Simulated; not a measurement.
# A free-standing layer: Ti₂O (1T layer)

A guessed layer is relaxed in its plane on PAW files, symmetry kept. The start:

```yaml
crystal:
  lattice:
    - [3.07360, 0.00000, 0.00000]
    - [-1.53680, 2.66182, 0.00000]
    - [0.00000, 0.00000, 22.00000]
  atoms:
    - { symbol: O, position: [0.00000, 0.00000, 0.50000] }
    - { symbol: Ti, position: [0.33333, 0.66667, 0.56164] }
    - { symbol: Ti, position: [0.66667, 0.33333, 0.43836] }
```

Level of theory: DFT with PBE, scalar-relativistic, in the program; a Γ-centred 18×18×1 k mesh, Fermi–Dirac smearing of 0.03 eV, no spin polarisation. LAPW: all electrons, basis error target 1 meV/atom; PAW: frozen-core files, cutoff 420 eV.

The relaxation takes a 15×15×1 mesh and no images along the normal. Single points take 16 Å of vacuum and a dipole correction. Whether the layer is stable against distortions or other structures wasn't tested.

**Question.** What geometry does it relax to?

**Answer.** a = 2.993 Å, 2.326 Å between the outer atoms, shortest distance 2.083 Å. LAPW, relaxing on from there, ends at a = 2.992 Å. The cell:
```
O Ti
1.0
     2.99267    0.00000    0.00000
    -1.49634    2.59173    0.00000
     0.00000    0.00000   18.32570
O Ti
1 2
Direct
  0.00000 0.00000 0.50000
  0.33333 0.66667 0.56345
  0.66667 0.33333 0.43655
```

**Question.** What are its gap and its levels against the vacuum?

**Answer.** LAPW: no gap, work function 4.72 eV. PAW: no gap, work function 4.72 eV.

**Question.** How does its energy compare with the elements (O O2 gas, Ti hcp)?

**Answer.** It lies at -0.884 eV/atom by LAPW and -0.887 eV/atom by PAW.

**Question.** A field of 0.2 V/Å is applied along the normal, atoms held. What follows?

**Answer.** LAPW finds an induced dipole of 0.0546 e·Å a cell (PAW 0.0546), that is 6.37 Å for 4πα over the area, against 2.33 Å between the outer atoms; the gap is zero (PAW zero).

**Question.** Both vectors of the plane are scaled by 1.03, heights and fractions held. What does LAPW give on a 15×15×1 mesh?

**Answer.** The energy rises by 28.6 meV/atom, the mean stress in the plane is -5.4 N/m (positive in compression), and the sheet is: no gap, work function 4.68 eV. Read as harmonic, ΔE/(A·ε²) = C11 + C12 ≈ 200 N/m with the atoms clamped, a rough figure, since a strain of this size isn't harmonic. The energy difference spans two meshes, which adds about a meV/atom of noise.

Timing: 8 timed runs behind this (inputs of 3 atoms) took 8 to 94 s of wall time each (median 53 s), on one thread of Intel Xeon 6975P-C (Granite Rapids). Launch command: `dft run input.yaml --threads 1 --pin off --max-ram 3584MiB --backend cpu --events-out ev --progress --plain --runs-dir out`. The hosts were shared, so the times are rough. The program was a development build.
